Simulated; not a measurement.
input.yaml

```yaml
crystal:
  lattice:
    - [3.0880863219, 0.0, 0.0]
    - [0.0, 3.0880863219, 0.0]
    - [0.0, 0.0, 3.0880863219]
  atoms:
    - { symbol: Mg, position: [0.0, 0.0, 0.0] }
hamiltonian:
  xc: revpbe
  pseudopotentials:
    kind: paw
    paw:
      Mg: "pseudopotentials/Mg.paw"
basis:
  ecutwfc: 420
  fft_grid_basis: typed
kpoints:
  mp_grid: { grid: [12, 12, 12], shift: [0, 0, 0] }
magnetization:
  spin_polarized: false
scf:
  occupations: { method: fermi_dirac, width: 0.1 }
  lower_state_search: "off"
output:
  stress: true
  write_density: true
  write_potential: true
  elf: true
  volumetric_format: npy
```

and its output:

```
Engine: dft, aarch64-unknown-linux-gnu
Pseudopotentials: kind: paw
Pseudopotential: Mg, paw, valence charge 10, recommended cutoff 420 eV (normal) 
Functional definition: revPBE
  parameter kappa = 1.245
  parameter beta = 0.06672455060314922
  exchange = pbe_x(kappa = kappa, mu = beta*pi^2/3)
  correlation = pbe_c(beta = beta)
Crystal: 1 atoms, lattice volume = 29.449 Å³
Basis set: ecut = 420 eV, 587 PW (Γ)
Bands: 9, of which v1, the nominal top of the filled ones, is band 5 counted from 1 (4 counted from 0)
Symmetry: 48 space group operations
Space group: Pm-3m (ITA 221), of the structure as read, at distance tolerance 3.1e-5 Å
k-points: 84 of 1728
Non-local potential: Mg, projectors of the file, l = 0: 3, l = 1: 2, l = 2: 1
PAW form: soft (Blöchl's): semilocal exchange-correlation on the pseudo side does not see the compensation charge
PAW frozen core: Mg, regenerated for the run's functional, and the local potential with it (the file was generated under x = pbe(κ = 0.804, μ = 0.2195149727645171), c = pbe(β = 0.06672455060314922))
PAW one-centre angular grid: Mg, 110 points (default); XC on 64 Gauss nodes
Initial density: superposition of atomic densities (neutral atoms: chi_scale 0, normalization atom), corrected by the library's trained network
Initial wavefunctions: pseudopotential atomic-orbital guess
Functional: x = revpbe(κ = 1.245, μ = 0.2195149727645171), c = pbe(β = 0.06672455060314922)
SCF iter   1: F=—  HF=-1925.468714 eV  |F-HF|=—  |Δ(HF+E_count)|=         —  Δρ=1.99e-3  dr2=4.37e-4  ethr=1.77e-3  ⟨swp⟩=5.7  Hψ=5343  notcnv=0
SCF iter   2: F=—  HF=-1925.468541 eV  |F-HF|=—  |Δ(HF+E_count)|=   1.73e-4  Δρ=6.74e-4  dr2=1.20e-4  ethr=4.37e-6  ⟨swp⟩=2.0  Hψ=1826  notcnv=0
SCF iter   3: F=—  HF=-1925.468573 eV  |F-HF|=—  |Δ(HF+E_count)|=   3.15e-5  Δρ=2.44e-4  dr2=1.60e-5  ethr=1.20e-6  ⟨swp⟩=1.0  Hψ=753  notcnv=0
SCF iter   4: F=—  HF=-1925.468580 eV  |F-HF|=—  |Δ(HF+E_count)|=   7.34e-6  Δρ=1.28e-5  dr2=2.11e-8  ethr=1.60e-7  ⟨swp⟩=2.0  Hψ=933  notcnv=0
iter 5 did not close the SCF: its close was put off for the readings that it lacked (scf_convergence_deferred on its scf_iter line)
SCF iter   5: F=-1925.468580 eV  HF=-1925.468580 eV  |F-HF|=2.05e-12  |Δ(HF+E_count)|=   6.52e-8  Δρ=6.60e-7  dr2=1.06e-10  ethr=2.11e-10  ⟨swp⟩=2.0  Hψ=1185  notcnv=0
SCF iter   6: F=-1925.468580 eV  HF=-1925.468580 eV  |F-HF|=2.27e-12  |Δ(HF+E_count)|=  3.27e-11  Δρ=1.20e-7  dr2=2.78e-12  ethr=1.06e-12  ⟨swp⟩=4.2  Hψ=3504  notcnv=0
SCF 1 converged in 6 iterations: F = -1925.468580 eV  dr2 = 2.78e-12
SCF converged after 6 iterations
Free energy (F): -1925.468580 eV
Harris-Foulkes:  -1925.468580 eV  (|F-HF|=2.27e-12)
Internal energy: -1925.451722 eV  (E = F + TS)
E sigma→0 (E₀):  -1925.460151 eV
Entropy (-TS):   -0.016858 eV (-16.858 meV/atom)
Fermi energy:    3.785179 eV
--- Per-component energies (eV) ---
  E_band       = -377.592336
  E_kinetic    = 73.576013
  E_local      = -1739.087025  (includes V_loc(G=0)·N_el)
  E_nonlocal   = 96.087087
  E_hartree    = 627.861671
  E_xc         = -27.632596
  E_vxc        = -35.507019  (∫ρ·V_xc dr)
  E_paw        = -294.727238  (= ΣΔE_a)
  E_vpaw       = -28.384681  (= ΣTr[D̂ρ^β])
  E_aug_tail   = -0.000004  (compensation charges beyond the density's cutoff)
  E_ewald      = -661.511266
  E_core_change = -0.018363  (= ΣΔE_core)
  E_smearing   = -0.016858  (= −TS)
  E_closure    = 0.000000  (closes the sum)
  Σ components = -1925.468580   (vs F -1925.468580, Δ=0.00e0)
--- Stress (GPa, compression-positive) ---
       -0.737134       0.000000      -0.000000
       -0.000000      -0.737134       0.000000
        0.000000       0.000000      -0.737134
  P = ⅓ Tr σ = -0.7371 GPa (-7.371 kbar)
--- Band table (eV; the first three rows and the last of 84) ---
  k-point 0: bands = ["-72.6086", "-39.2146", "-39.2146", "-39.2146", "-2.0866", "11.7062", "11.7062", "12.8936", "12.8936"]
  k-point 1: bands = ["-72.6085", "-39.2162", "-39.2145", "-39.2145", "-1.9772", "10.2347", "11.8026", "12.9867", "12.9867"]
  k-point 2: bands = ["-72.6082", "-39.2205", "-39.2142", "-39.2142", "-1.6497", "8.2938", "12.0875", "13.2663", "13.2663"]
  k-point 83: bands = ["-72.6042", "-39.2335", "-39.2335", "-39.2335", "8.1244", "8.1244", "8.1244", "9.4005", "9.4005"]
```

The revPBE equation of state behind this took 0.85 s of wall time on 2 threads of Arm Neoverse V2. The host was shared with other jobs. The program was a development build.
